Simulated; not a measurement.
# Notes on AlMoO$_{4}$

```
Al Mo O
1.0
     4.54280    2.85772    0.00000
     4.54280   -2.85772    0.00000
     0.18178    0.00000   -4.54568
Al Mo O
2 2 8
Direct
  0.25900 0.25900 0.51420
  0.74100 0.74100 0.48580
  0.77160 0.22840 0.00000
  0.22840 0.77160 0.00000
  0.39530 0.90550 0.69880
  0.09450 0.60470 0.30120
  0.60470 0.09450 0.30120
  0.90550 0.39530 0.69880
  0.11410 0.11410 0.22090
  0.88590 0.88590 0.77910
  0.40230 0.40230 0.80250
  0.59770 0.59770 0.19750
```

The numbers come from plane-wave PAW DFT: r2SCAN, no spin polarisation, 500 eV, 5×5×5 Γ-centred k points, fermi-dirac occupations (width 0.1 eV). Nothing was relaxed.

(1) Is it stable against the elements?

(2) What is the band gap?

(3) What is the character of the valence top and the conduction bottom?

(4) Where is the largest force?

(5) Which element gives electrons and which takes them?

Origin: a known structure type with other elements, at an estimated volume, so it need not be a known compound.

## Answers

(1) -2.61 eV an atom against the elements' usual phases (free molecules for gases, crystals otherwise, with no correction for O₂ or N₂), so it is bound against them; other compounds may still compete. Relaxing would lower it.

(2) The gap is 1.16 eV, indirect (the least direct gap found is 1.23 eV). A semilocal functional usually gives too small a gap.

(3) Within 0.7 eV of the edges, the states project mainly on Mo d (69 %) and O p (26 %) below the gap and on Mo d (61 %) and O p (33 %) above it.

(4) The largest is on Al1 (and as large on other atoms): 0.29 eV/Å, components (0.21, 0.00, 0.19). It makes 86° with the line to a nearest neighbour, O11 at 1.88 Å.

(5) Bader charges in e: Al +2.60, Mo +2.58, O -1.37 to -1.17. In the mean Al gives up most and O takes most.

Run time: the run behind this (12 atoms in its input) needed 2.6 min on one thread (processor not recorded). The program was a development build.
